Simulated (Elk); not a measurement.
## Band table of a virtual crystal with nuclear charges 82.00, 52.25

```
cell (Å)
  0.0000 3.1471 3.1471
  3.1471 0.0000 3.1471
  3.1471 3.1471 0.0000
atom  nuclear charge  fractional position
  1  82.00  0.0000 0.0000 0.0000
  2  52.25  0.5000 0.5000 0.5000
```

The cell is a prototype at a set volume, not relaxed; it needn't be the stable phase.

Level of theory: DFT with PBE, scalar-relativistic, in Elk 11.2.3 (with local patches); a Γ-centred 8×8×8 k mesh, Fermi–Dirac smearing of 0.054 eV, R·Kmax = 7.5, lmax = 8, sphere radii Pb 2.40, Z=52.25 2.40 bohr, no spin polarisation. all-electron APW+lo with Dirac cores.

This run: nuclear charges 82 and 52.25.

Fractional nuclear charges stand for the mean of neighbouring elements (virtual-crystal approximation).

Spin–orbit coupling is left out of the bands (the Dirac cores keep it), which matters for the heavy atoms. Elk's basis wasn't converged run by run.

Path points, in fractions of the reciprocal vectors: Γ (0.000, 0.000, 0.000), X (0.500, 0.000, 0.500), U (0.625, 0.250, 0.625), K (0.375, 0.375, 0.750), L (0.500, 0.500, 0.500), W (0.500, 0.250, 0.750). The distance column jumps between branches of the path. Levels in eV from the Fermi level; bands 6 to 21, counted from the lowest band of the run. The gap is zero.

```
# k(1/Å) point b6 b7 b8 b9 b10 b11 b12 b13 b14 b15 b16 b17 b18 b19 b20 b21
0.000 Γ -17.80 -17.80 -17.78 -17.78 -17.78 -14.17 -6.79 -3.07 -3.07 -3.07 2.99 2.99 2.99 4.51 4.51 4.51
0.143 - -17.82 -17.81 -17.80 -17.80 -17.79 -14.10 -7.04 -3.17 -3.17 -2.70 2.08 2.96 2.96 4.10 4.83 4.83
0.285 - -17.83 -17.81 -17.80 -17.79 -17.79 -13.92 -7.54 -3.41 -3.41 -1.99 0.72 3.00 3.00 3.46 5.64 5.64
0.428 - -17.85 -17.81 -17.80 -17.78 -17.78 -13.63 -8.04 -3.74 -3.74 -2.35 0.77 2.89 3.21 3.21 6.74 6.74
0.570 - -17.88 -17.81 -17.81 -17.78 -17.78 -13.24 -8.41 -4.07 -4.07 -3.68 2.12 2.43 3.55 3.55 7.80 7.82
0.713 - -17.91 -17.81 -17.81 -17.77 -17.77 -12.83 -8.61 -4.99 -4.35 -4.35 2.10 3.71 3.97 3.97 8.31 8.45
0.856 - -17.93 -17.81 -17.81 -17.77 -17.77 -12.49 -8.64 -5.99 -4.53 -4.53 1.91 4.32 4.32 5.10 8.87 9.30
0.998 X -17.94 -17.82 -17.80 -17.77 -17.77 -12.35 -8.60 -6.39 -4.59 -4.59 1.84 4.46 4.46 5.70 9.23 10.29
1.116 - -17.93 -17.81 -17.80 -17.77 -17.77 -12.34 -8.73 -6.34 -4.53 -4.47 1.99 4.16 4.24 5.58 9.59 9.59
1.234 - -17.92 -17.81 -17.80 -17.77 -17.77 -12.31 -9.05 -6.21 -4.35 -4.14 2.34 3.46 3.80 5.25 8.75 8.77
1.351 U -17.90 -17.82 -17.80 -17.77 -17.77 -12.30 -9.40 -5.98 -4.06 -3.70 2.30 2.61 3.93 4.79 7.93 7.98
1.962 K -17.90 -17.82 -17.80 -17.77 -17.77 -12.30 -9.40 -5.98 -4.06 -3.70 2.30 2.61 3.93 4.79 7.93 7.98
2.095 - -17.88 -17.83 -17.79 -17.78 -17.78 -12.39 -9.64 -5.64 -3.62 -3.12 1.61 1.68 4.22 5.03 7.11 7.12
2.227 - -17.86 -17.84 -17.79 -17.79 -17.78 -12.64 -9.60 -5.21 -3.11 -2.50 0.84 0.88 3.68 6.33 6.41 6.52
2.360 - -17.85 -17.84 -17.79 -17.78 -17.78 -13.00 -9.29 -4.73 -2.66 -1.88 0.20 0.38 3.24 5.62 5.82 7.87
2.492 - -17.84 -17.83 -17.79 -17.78 -17.78 -13.37 -8.79 -4.23 -2.47 -1.57 0.02 0.37 2.94 5.02 5.34 7.56
2.624 - -17.83 -17.82 -17.80 -17.78 -17.78 -13.70 -8.18 -3.77 -2.60 -1.89 0.61 0.91 2.81 4.58 4.98 6.42
2.757 - -17.83 -17.82 -17.80 -17.79 -17.79 -13.96 -7.54 -3.40 -2.83 -2.41 1.54 1.74 2.85 4.34 4.71 5.42
2.889 - -17.82 -17.81 -17.80 -17.79 -17.79 -14.11 -7.01 -3.16 -3.01 -2.88 2.49 2.58 2.94 4.37 4.56 4.77
3.021 Γ -17.80 -17.80 -17.78 -17.78 -17.78 -14.17 -6.79 -3.07 -3.07 -3.07 2.99 2.99 2.99 4.51 4.51 4.51
3.165 - -17.82 -17.82 -17.79 -17.79 -17.79 -14.10 -7.05 -3.06 -3.06 -2.90 2.53 2.65 2.65 4.40 4.66 4.66
3.309 - -17.82 -17.82 -17.80 -17.79 -17.79 -13.92 -7.69 -3.00 -3.00 -2.51 1.68 1.94 1.94 4.37 5.05 5.05
3.454 - -17.83 -17.83 -17.79 -17.78 -17.78 -13.63 -8.48 -2.90 -2.90 -2.11 0.85 1.19 1.19 4.69 5.67 5.67
3.598 - -17.83 -17.83 -17.79 -17.78 -17.78 -13.26 -9.26 -2.77 -2.77 -1.77 0.14 0.56 0.56 5.39 6.49 6.49
3.742 - -17.84 -17.84 -17.80 -17.78 -17.78 -12.90 -9.89 -2.65 -2.65 -1.47 -0.40 0.11 0.11 6.39 7.46 7.46
3.886 L -17.85 -17.85 -17.80 -17.78 -17.78 -12.73 -10.16 -2.60 -2.60 -1.30 -0.66 -0.05 -0.05 7.24 8.18 8.18
4.003 - -17.85 -17.84 -17.80 -17.78 -17.78 -12.70 -10.12 -3.04 -2.79 -1.73 -0.38 0.24 0.65 6.79 7.72 8.30
4.121 - -17.86 -17.84 -17.80 -17.78 -17.77 -12.62 -10.01 -3.81 -3.45 -1.99 -0.16 1.18 1.78 6.13 6.87 8.49
4.239 - -17.87 -17.84 -17.79 -17.79 -17.78 -12.50 -9.84 -4.54 -4.26 -2.01 0.02 2.30 2.88 5.62 6.14 8.83
4.356 - -17.88 -17.83 -17.79 -17.79 -17.77 -12.37 -9.64 -5.13 -4.96 -1.97 0.21 3.29 3.66 5.46 5.69 9.31
4.474 - -17.89 -17.82 -17.79 -17.79 -17.77 -12.28 -9.46 -5.50 -5.45 -1.93 0.36 3.82 3.89 5.72 5.72 9.98
4.592 W -17.89 -17.82 -17.78 -17.78 -17.76 -12.24 -9.39 -5.63 -5.63 -1.92 0.42 3.90 3.90 5.89 5.89 10.30
4.716 - -17.91 -17.82 -17.79 -17.78 -17.77 -12.26 -9.29 -5.94 -5.28 -2.53 1.17 3.16 4.61 5.24 6.78 10.05
4.841 - -17.92 -17.81 -17.79 -17.77 -17.76 -12.30 -9.04 -6.19 -4.94 -3.52 2.49 2.52 4.80 5.18 7.89 9.81
4.966 - -17.93 -17.81 -17.81 -17.77 -17.77 -12.34 -8.74 -6.34 -4.69 -4.29 2.01 3.83 4.54 5.56 9.16 9.52
5.091 X -17.94 -17.82 -17.80 -17.77 -17.77 -12.35 -8.60 -6.39 -4.59 -4.59 1.84 4.46 4.46 5.70 9.23 10.29
```

Timing: the Elk run behind this (2 atoms in its input) took 26 s of wall time on one thread of Arm Neoverse V1. The command was `OMP_NUM_THREADS=1 elk`. The host was shared with other jobs.
